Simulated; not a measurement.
All numbers below come from DFT PBE, scalar-relativistic, plane waves, PAW. Settings: cutoff 420 eV, Γ-centred meshes spaced at most about 0.3 Å⁻¹, and about 0.25 Å⁻¹ or finer for metals (2π included), Gaussian smearing. No spin polarisation.

These are static total energies at zero pressure.

Two forms of Si5W were relaxed alike.

A.

```cif
data_structure
_symmetry_space_group_name_H-M 'P-62m'
_symmetry_Int_Tables_number 189
_cell_length_a 4.6350
_cell_length_b 4.6350
_cell_length_c 4.5234
_cell_angle_alpha 90.000
_cell_angle_beta 90.000
_cell_angle_gamma 120.000
_cell_volume 84.16
loop_
_atom_site_label
_atom_site_type_symbol
_atom_site_symmetry_multiplicity
_atom_site_Wyckoff_symbol
_atom_site_fract_x
_atom_site_fract_y
_atom_site_fract_z
_atom_site_occupancy
Si1 Si 3 g 0.67701 0.00000 0.50000 1
Si2 Si 2 c 0.33333 0.66667 0.00000 1
W1 W 1 a 0.00000 0.00000 0.00000 1
```

B.

```cif
data_structure
_symmetry_space_group_name_H-M 'P6/mmm'
_symmetry_Int_Tables_number 191
_cell_length_a 4.4722
_cell_length_b 4.4722
_cell_length_c 4.9775
_cell_angle_alpha 90.000
_cell_angle_beta 90.000
_cell_angle_gamma 120.000
_cell_volume 86.21
loop_
_atom_site_label
_atom_site_type_symbol
_atom_site_symmetry_multiplicity
_atom_site_Wyckoff_symbol
_atom_site_fract_x
_atom_site_fract_y
_atom_site_fract_z
_atom_site_occupancy
Si1 Si 4 h 0.33333 0.66667 0.75295 1
Si2 Si 1 b 0.00000 0.00000 0.50000 1
W1 W 1 a 0.00000 0.00000 0.00000 1
```

Question: Which is lower in energy, and by how much?

Answer: A is lower, by 142 meV/atom. A has Si and W ordered on hcp sites, space group P-62m (No. 189), 14.0 Å³/atom and no gap on its mesh; B has space group P6/mmm (No. 191), 14.4 Å³/atom and no gap. Counting Si atoms around W (those within 1.25 times the shortest such distance or 1.15 times the sum of covalent radii, 1.27 where that leaves under three; a plus sign parts nearer from farther groups), A has W 12 and B has W 2+12. B holds Si–Si bonds in all directions (shortest 2.46 Å); in A the shortest Si–Si distance is 2.59 Å, near bonding range too. Even the lower one lies +0.24 eV/atom against the reference forms of the elements (uncorrected), so neither is stable at this level. In A, Si on a site of symmetry m2m is surrounded by 10 Si at 2.59–2.75 Å and 2 W at 2.71 Å; around Si on a site of symmetry -6 lie 9 Si at 2.68–2.75 Å and 3 W at 2.68 Å; around W lie 12 Si at 2.68–2.71 Å. In B, around Si on a site of symmetry 3m lie 5 Si at 2.46–2.58 Å, 3 W at 2.86 Å and 3 Si at 2.87 Å; Si on a site of symmetry 6/mmm has 2 W at 2.49 Å and 12 Si at 2.87 Å; W has 2 Si at 2.49 Å and 12 Si at 2.86 Å. Both come from invented guesses.

Spin–orbit coupling, which can matter for W, is left out. Cells relaxed within their symmetry can be saddle points.
